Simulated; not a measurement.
What a trial cell of Si2Sn5 relaxes into

These are results of DFT PBE, scalar-relativistic, plane waves, PAW, not measurements. Cutoff 420 eV, Gaussian smearing, Γ-centred meshes. Cell and atoms relax first on a coarse mesh, the cell is then made exact in the group found at 0.06 to 0.08 Å, and last on a converged mesh; the steps can't lower the symmetry of their start. No spin polarisation.

A trial structure of Si2Sn5 was built thus: random cell by space group and Wyckoff sites (P4mm, No. 99). The dimensions are guesses.

```cif
data_structure
_symmetry_space_group_name_H-M 'P4mm'
_symmetry_Int_Tables_number 99
_cell_length_a 4.6572
_cell_length_b 4.6572
_cell_length_c 7.7074
_cell_angle_alpha 90.000
_cell_angle_beta 90.000
_cell_angle_gamma 90.000
_cell_volume 167.17
loop_
_atom_site_label
_atom_site_type_symbol
_atom_site_symmetry_multiplicity
_atom_site_Wyckoff_symbol
_atom_site_fract_x
_atom_site_fract_y
_atom_site_fract_z
_atom_site_occupancy
Si1 Si 2 c 0.00000 0.50000 0.90313 1
Sn1 Sn 2 c 0.00000 0.50000 0.56694 1
Sn2 Sn 2 c 0.00000 0.50000 0.26813 1
Sn3 Sn 1 b 0.50000 0.50000 0.14246 1
```

Formation energies are uncorrected and refer to the elements' standard structures at the same level. The references include grey tin.

Q: Describe the relaxed structure.

A: The symmetry stays P4mm (No. 99). The volume per atom grows by 12.4 %, from 23.9 to 26.8 Å³. The shortest distance goes from 2.30 Å (Sn–Sn) to 2.77 Å (Si–Sn). The ratio c/a of the conventional cell changes by a factor of 1.52. Conventional cell: a = 4.206 Å, c = 10.615 Å. Si has 3 Sn at 2.77–2.86 Å and 4 Si at 2.97 Å; around Sn on a site of symmetry 2mm lie 1 Si at 2.77 Å, 4 Sn at 2.97 Å and 1 Sn at 3.17 Å; Sn on a second site of symmetry 2mm is surrounded by 4 Sn at 2.97 Å, 1 Sn at 3.17 Å and 2 Sn at 3.45 Å; around Sn on a site of symmetry 4mm lie 4 Si at 2.86 Å and 4 Sn at 3.45 Å.

```cif
data_structure
_symmetry_space_group_name_H-M 'P4mm'
_symmetry_Int_Tables_number 99
_cell_length_a 4.2064
_cell_length_b 4.2064
_cell_length_c 10.6150
_cell_angle_alpha 90.000
_cell_angle_beta 90.000
_cell_angle_gamma 90.000
_cell_volume 187.82
loop_
_atom_site_label
_atom_site_type_symbol
_atom_site_symmetry_multiplicity
_atom_site_Wyckoff_symbol
_atom_site_fract_x
_atom_site_fract_y
_atom_site_fract_z
_atom_site_occupancy
Si1 Si 2 c 0.00000 0.50000 0.86827 1
Sn1 Sn 2 c 0.00000 0.50000 0.60702 1
Sn2 Sn 2 c 0.00000 0.50000 0.30847 1
Sn3 Sn 1 b 0.50000 0.50000 0.05133 1
```

Q: Give its energy and gap.

A:

* Formation energy: +0.33 eV/atom
* Gap on the 8×8×4 mesh of the 7-atom cell: 0 eV (a metal)

A positive value: parting into the elements would lower its energy.

The last run used Gaussian smearing of 0.10 eV. A structure relaxed within its symmetry needn't be a true minimum. Another cell of the same search, in I4/mmm, lies 39 meV/atom lower, so this cell isn't the stable form at this level.

Timing: 3 of the runs behind this (PBE cell relaxation; inputs of 7 atoms) took 2.2 to 2.9 min of wall time each, on one thread of Intel Xeon Platinum 8259CL (Skylake/Cascade Lake). Launch command: `dft run input.yaml --threads 1 --pin off --max-ram 2560MiB --backend cpu --events-out ev --progress --plain --runs-dir out`. The hosts were shared, so the times are rough. The program was a development build.
